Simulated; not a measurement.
# Structure optimisation: yttrium, A15

Level of theory: DFT, BLYP, plane waves (420 eV) with PAW, scalar-relativistic. (PAW data from PBE, frozen cores regenerated.)

k-point mesh 4×4×4, Fermi-Dirac smearing 0.1 eV, no spin polarisation. Cell and atoms relax.

Starting structure:

```yaml
crystal:
  lattice:
    - [6.4158243523, 0.0, 0.0]
    - [0.0, 6.4158243523, 0.0]
    - [0.0, 0.0, 6.4158243523]
  atoms:
    - { symbol: "Y", position: [0.0, 0.0, 0.0] }
    - { symbol: "Y", position: [0.5, 0.5, 0.5] }
    - { symbol: "Y", position: [0.25, 0.0, 0.5] }
    - { symbol: "Y", position: [0.75, 0.0, 0.5] }
    - { symbol: "Y", position: [0.5, 0.25, 0.0] }
    - { symbol: "Y", position: [0.5, 0.75, 0.0] }
    - { symbol: "Y", position: [0.0, 0.5, 0.25] }
    - { symbol: "Y", position: [0.0, 0.5, 0.75] }
hamiltonian:
  xc: blyp
  pseudopotentials:
    kind: paw
    paw:
      "Y": "pseudopotentials/Y.paw"
basis:
  ecutwfc: 420
  fft_grid_basis: typed
kpoints:
  mp_grid: { grid: [4, 4, 4], shift: [0, 0, 0] }
magnetization:
  spin_polarized: false
scf:
  occupations: { method: fermi_dirac, width: 0.1 }
relax:
  max_steps: 60
  f_tol: 0.01
  cell: {}
output:
  write_density: true
  write_potential: true
  elf: true
  volumetric_format: npy
```

**Question.** The pressure at the start is 1.9 GPa. By how much does the volume change?

**Answer.** From 33.01 to 34.75 Å³ per atom, 5.3 %. The final cell has a = 6.527 Å.

**Question.** How much energy does the relaxation gain?

**Answer.** 9.7 meV per atom.

Path of the relaxation (the plane waves are chosen anew near the end, which can shift the energy a little):

| step | E − E(final) (meV/atom) | V (Å³/atom) | P (GPa) | max force (eV/Å) |
| --- | --- | --- | --- | --- |
| 0 | 9.72 | 33.012 | 1.86 | 0.000 |
| 1 | 0.06 | 34.810 | -0.06 | 0.000 |
| 2 | 0.05 | 34.752 | 0.00 | 0.000 |
| 3 | 0.00 | 34.752 | 0.00 | 0.000 |

Time and hardware: the BLYP relaxation behind this (8 atoms in its input) took 20 s of wall time on 4 threads of Intel Xeon Platinum 8259CL (Skylake/Cascade Lake), with a peak memory of 0.82 GiB. Command: `dft run input.yaml --threads 4 --pin off --max-ram 8192MiB --backend cpu --events-out ev --progress --plain --runs-dir out`. The host was shared, so the time is rough. The program was a development build.
